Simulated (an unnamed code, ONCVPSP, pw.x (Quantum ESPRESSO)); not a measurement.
What a changed setting does to a pw.x run (fcc Ti)

Potential: optimised norm-conserving Vanderbilt (ONCV), ONCVPSP 4.0.1.1 (patched build), PBE; core [Ne], reference 3s2 3p6 3d2 4s2; waves: 3s+4s: rc 1.50 bohr, ncon 3, nbas 6, qcut 9.3 1/bohr, 2 projectors; 3p: rc 1.05 bohr, ncon 4, nbas 8, qcut 9.4 1/bohr, 1 projector; 3d: rc 1.85 bohr, ncon 4, nbas 9, qcut 9.1 1/bohr, 2 projectors, debl 2.2 Ha; local part: polynomial inside 0.90 bohr (lpopt 5, dvloc0 0 Ha); core correction: none.

The reference run (k-mesh 14³, cutoffs 105/420 Ry, Fermi–Dirac 0.01 Ry, mixing_beta 0.4, conv_thr 1e-9, no spin) gives -0.17 GPa at 17.482 Å³/atom, where all-electron LAPW gives -0.10 GPa. This run, with its own iteration cap, changes input_dft to sla+noc, a wrong or extreme entry chosen on purpose.

```
&control
  calculation='scf', prefix='x', pseudo_dir='./', outdir='./tmp', tstress=.true., disk_io='none'
/
&system
  ibrav=0, nat=1, ntyp=1, ecutwfc=105, ecutrho=420, nbnd=14,
  occupations='smearing', smearing='fd', degauss=0.01, input_dft='sla+noc'
/
&electrons
  conv_thr=1e-09, mixing_beta=0.4, electron_maxstep=70
/
ATOMIC_SPECIES
Ti 1.0 Ti.UPF
CELL_PARAMETERS angstrom
  0.00000000 2.05993590 2.05993590
  2.05993590 0.00000000 2.05993590
  2.05993590 2.05993590 0.00000000
ATOMIC_POSITIONS crystal
Ti 0.0000 0.0000 0.0000
K_POINTS automatic
14 14 14 0 0 0
```

```bash
pw.x < Ti.scf.in > Ti.scf.out
```

**Question.** How does the run end?

**Answer.** It converges in 8 iterations; the free energy moves by +23.26 eV/atom and the pressure by -0.67 GPa. The functional is no longer that of the file, so the result is not meaningful.

```
Exchange-correlation= SLA+NOC
     Message from routine setup:
     using ibrav=0 with symmetry is DISCOURAGED, use correct ibrav instead
     lattice parameter (alat)  =       5.5051  a.u.
     unit-cell volume          =     117.9744 (a.u.)^3
     number of electrons       =        12.00
     number of Kohn-Sham states=           14
     kinetic-energy cutoff     =     105.0000  Ry
     charge density cutoff     =     420.0000  Ry
     scf convergence threshold =      1.0E-09
     Exchange-correlation= SLA+NOC
     number of k points=   104  Fermi-Dirac smearing, width (Ry)=  0.0100
     iteration #  1     ecut=   105.00 Ry     beta= 0.40
     total energy              =    -114.46402097 Ry
     estimated scf accuracy    <       0.09122273 Ry
     iteration #  2     ecut=   105.00 Ry     beta= 0.40
     total energy              =    -114.47883396 Ry
     estimated scf accuracy    <       0.00119436 Ry
     iteration #  3     ecut=   105.00 Ry     beta= 0.40
     total energy              =    -114.47904409 Ry
     estimated scf accuracy    <       0.00020701 Ry
     [... 2 iterations left out ...]
     iteration #  6     ecut=   105.00 Ry     beta= 0.40
     total energy              =    -114.47905578 Ry
     estimated scf accuracy    <       0.00000010 Ry
     iteration #  7     ecut=   105.00 Ry     beta= 0.40
     total energy              =    -114.47905580 Ry
     estimated scf accuracy    <          4.2E-09 Ry
     iteration #  8     ecut=   105.00 Ry     beta= 0.40
     the Fermi energy is    14.5585 ev
!    total energy              =    -114.47905580 Ry
     estimated scf accuracy    <          6.1E-11 Ry
     smearing contrib. (-TS)   =      -0.00753372 Ry
     The total energy is F=E-TS. E is the sum of the following terms:
     one-electron contribution =     -40.60774787 Ry
     hartree contribution      =      23.65615877 Ry
     xc contribution           =     -12.71791280 Ry
     ewald contribution        =     -84.80202019 Ry
     convergence has been achieved in   8 iterations
          total   stress  (Ry/bohr**3)                   (kbar)     P=       -8.44
     Message from routine punch:
     Nothing written, as per user request (disk_io='none')
```

The run took about 64 s on one core of a shared host (Neoverse-N1, 64 threads, 124 GiB, load 38).

Quantum ESPRESSO was version 7.5.
